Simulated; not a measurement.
Ordered cells of (Al,Ga)As on the zincblende lattice and the end members AlAs and GaAs in the same lattice type (22.88 and 22.74 Å³ an atom), all relaxed with r2SCAN in a plane-wave code; x is the share of Ga. The cells were built from prototypes, so some may not be known phases; spin polarisation is off.

AlGaAs2 (P-4m2, 4 atoms):
Space group P-4m2 (No. 115). a = 4.016 Å, b = 4.016 Å, c = 5.662 Å, α = 90.00°, β = 90.00°, γ = 90.00°
```json
{"atom": "Al", "site": "1a", "symmetry": "-4m2", "x": "0.0000", "y": "0.0000", "z": "0.0000"}
{"atom": "As", "site": "2g", "symmetry": "2mm.", "x": "0.0000", "y": "0.5000", "z": "0.2493"}
{"atom": "Ga", "site": "1c", "symmetry": "-4m2", "x": "0.5000", "y": "0.5000", "z": "0.5000"}
```

AlGa2As3 (P3m1, 6 atoms):
Space group P3m1 (No. 156). a = 4.012 Å, b = 4.012 Å, c = 9.811 Å, α = 90.00°, β = 90.00°, γ = 120.00°
```json
{"atom": "Al", "site": "1a", "symmetry": "3m.", "x": "0.0000", "y": "0.0000", "z": "0.9994"}
{"atom": "Ga", "site": "1c", "symmetry": "3m.", "x": "0.6667", "y": "0.3333", "z": "0.6665"}
{"atom": "Ga", "site": "1b", "symmetry": "3m.", "x": "0.3333", "y": "0.6667", "z": "0.3337"}
{"atom": "As", "site": "1c", "symmetry": "3m.", "x": "0.6667", "y": "0.3333", "z": "0.9171"}
{"atom": "As", "site": "1b", "symmetry": "3m.", "x": "0.3333", "y": "0.6667", "z": "0.5834"}
{"atom": "As", "site": "1a", "symmetry": "3m.", "x": "0.0000", "y": "0.0000", "z": "0.2499"}
```

AlGa2As3 (I-4m2, 6 atoms):
Space group I-4m2 (No. 119). a = 4.012 Å, b = 4.012 Å, c = 17.002 Å, α = 90.00°, β = 90.00°, γ = 90.00°

| atom | site | symmetry | x | y | z |
| --- | --- | --- | --- | --- | --- |
| Al | 2a | -4m2 | 0.0000 | 0.0000 | 0.0000 |
| As | 4f | 2mm. | 0.5000 | 0.0000 | 0.4168 |
| Ga | 4e | 2mm. | 0.0000 | 0.0000 | 0.3332 |
| As | 2c | -4m2 | 0.0000 | 0.5000 | 0.2500 |

AlGa3As4 (P-4m2, 8 atoms):
Space group P-4m2 (No. 115). a = 4.013 Å, b = 4.013 Å, c = 11.319 Å, α = 90.00°, β = 90.00°, γ = 90.00°
```csv
atom,site,symmetry,x,y,z
Al,1a,-4m2,0.0000,0.0000,0.0000
As,2g,2mm.,0.0000,0.5000,0.1248
Ga,2f,2mm.,0.5000,0.5000,0.2502
As,2g,2mm.,0.5000,0.0000,0.3751
Ga,1d,-4m2,0.0000,0.0000,0.5000
```

| cell | x | energy above the end members (meV/atom) | volume against the straight line (%) |
| --- | --- | --- | --- |
| AlGaAs2 (P-4m2, 4 atoms) | 0.500 | +6 | +0.1 |
| AlGa2As3 (P3m1, 6 atoms) | 0.667 | +1 | 0.0 |
| AlGa2As3 (I-4m2, 6 atoms) | 0.667 | +2 | +0.1 |
| AlGa3As4 (P-4m2, 8 atoms) | 0.750 | +4 | 0.0 |

The energies are static r2SCAN values for these orderings, counted from the weighted end members.

Run times: 26 timed runs behind this (inputs of 2 to 8 atoms) needed 0.92 to 67 s of wall time each (median 10 s), on 2 to 4 threads of various AMD EPYC, Arm Neoverse and Intel Xeon processors (where recorded). For example: r2SCAN single point (6 runs), 1.4 to 38 s each; r2SCAN relaxation (6 runs), 4.5 to 67 s each. Launch command of the longest: `dft run input.yaml --threads 4 --pin off --max-ram 6451MiB --backend cpu --events-out ev --progress --plain --runs-dir out`. This isn't a like-for-like benchmark. Some hosts were shared, so the times are rough. The program was a development build.
